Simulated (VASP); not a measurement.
# CdS: two structures compared in the RPA: zincblende and rocksalt

CdS, F-43m (no. 216), 2 atoms in the cell. PBE, RPA total energies; PAW potentials Cd_GW, S_GW (PBE set).

## Input

INCAR.step1:
```
SYSTEM = CdS
ISMEAR = 0 ; SIGMA = 0.05
EDIFF = 1E-7 ; PREC = Accurate
LASPH = .TRUE. ; LREAL = .FALSE.
LCHARG = .FALSE. ; ENCUT = 405
GGA = PE ; IBRION = 2
NSW = 40 ; ISIF = 3
EDIFFG = -0.003 ; LWAVE = .FALSE.
```

INCAR.step3:
```
SYSTEM = CdS
ISMEAR = 0 ; SIGMA = 0.05
EDIFF = 1E-8 ; PREC = Accurate
LASPH = .TRUE. ; LREAL = .FALSE.
LCHARG = .FALSE. ; ENCUT = 300
GGA = PE ; LWAVE = .TRUE.
ALGO = Normal ; KPAR = 4
```

INCAR.step4:
```
SYSTEM = CdS
ISMEAR = 0 ; SIGMA = 0.05
EDIFF = 1E-8 ; PREC = Accurate
LASPH = .TRUE. ; LREAL = .FALSE.
LCHARG = .FALSE. ; ENCUT = 300
GGA = PE ; ALGO = Eigenval
NELM = 1 ; LWAVE = .FALSE.
PRECFOCK = Fast ; LHFCALC = .TRUE.
AEXX = 1.0 ; ALDAC = 0.0
AGGAC = 0.0 ; HFRCUT = -1
KPAR = 4
```

INCAR.step5:
```
SYSTEM = CdS
ISMEAR = 0 ; SIGMA = 0.05
EDIFF = 1E-8 ; PREC = Accurate
LASPH = .TRUE. ; LREAL = .FALSE.
LCHARG = .FALSE. ; ENCUT = 300
GGA = PE ; ALGO = ACFDT
NOMEGA = 12 ; LWAVE = .FALSE.
PRECFOCK = Fast ; ESF_SPLINES = .TRUE.
```

KPOINTS.step1:
```
k-points
0
Gamma
  10 10 10
```

KPOINTS.step3:
```
k-points
0
Gamma
  6 6 6
```

KPOINTS.step5:
```
k-points
0
Gamma
  5 5 5
```

KPOINTS.step6:
```
k-points
0
Gamma
  7 7 7
```

POSCAR.step1:
```
CdS
1.0
    0.0000000000      2.9165000000      2.9165000000
    2.9165000000      0.0000000000      2.9165000000
    2.9165000000      2.9165000000      0.0000000000
Cd S
1 1
Direct
    0.0000000000      0.0000000000      0.0000000000
    0.2500000000      0.2500000000      0.2500000000
```

POSCAR.step2:
```
CdS
1.0
    0.0000000000      2.7408673128      2.7408673128
    2.7408673128      0.0000000000      2.7408673128
    2.7408673128      2.7408673128      0.0000000000
Cd S
1 1
Direct
    0.0000000000      0.0000000000      0.0000000000
    0.5000000000      0.5000000000      0.5000000000
```

Commands (each step's output is kept before the next begins):
```
cat potpaw_PBE.64/Cd_GW/POTCAR potpaw_PBE.64/S_GW/POTCAR > POTCAR
cp INCAR.step1 INCAR
cp KPOINTS.step1 KPOINTS
cp POSCAR.step1 POSCAR
mpirun -np 4 vasp_std > vasp.out
cp CONTCAR CONTCAR.first
rm WAVECAR CHG
cp POSCAR.step2 POSCAR
mpirun -np 4 vasp_std > vasp.out
cp CONTCAR CONTCAR.second
rm WAVECAR CHG
cp CONTCAR.first POSCAR
cp INCAR.step3 INCAR
cp KPOINTS.step3 KPOINTS
mpirun -np 4 vasp_std > vasp.out
cp CONTCAR.first POSCAR
cp INCAR.step4 INCAR
mpirun -np 4 vasp_std > vasp.out
rm WAVECAR CHG
cp CONTCAR.first POSCAR
cp INCAR.step5 INCAR
cp KPOINTS.step5 KPOINTS
mpirun -np 4 vasp_std > vasp.out
rm WAVECAR CHG
cp CONTCAR.second POSCAR
cp INCAR.step3 INCAR
cp KPOINTS.step6 KPOINTS
mpirun -np 4 vasp_std > vasp.out
cp CONTCAR.second POSCAR
cp INCAR.step4 INCAR
mpirun -np 4 vasp_std > vasp.out
rm WAVECAR CHG
cp CONTCAR.second POSCAR
cp INCAR.step5 INCAR
cp KPOINTS.step5 KPOINTS
mpirun -np 4 vasp_std > vasp.out
```

## Result

- RPA energy difference (meV/atom): 76.6

Energy of rocksalt less zincblende, each relaxed in PBE:

| Method | meV/atom |
|---|---|
| PBE | 134.5 |
| Exact exchange, no correlation | 321.8 |
| RPA | 76.6 |

VASP 6.6.1 took 2137 s on 4 cores (Intel Xeon Platinum 8259CL @ 2.50GHz (Skylake/Cascade Lake)), a shared host.
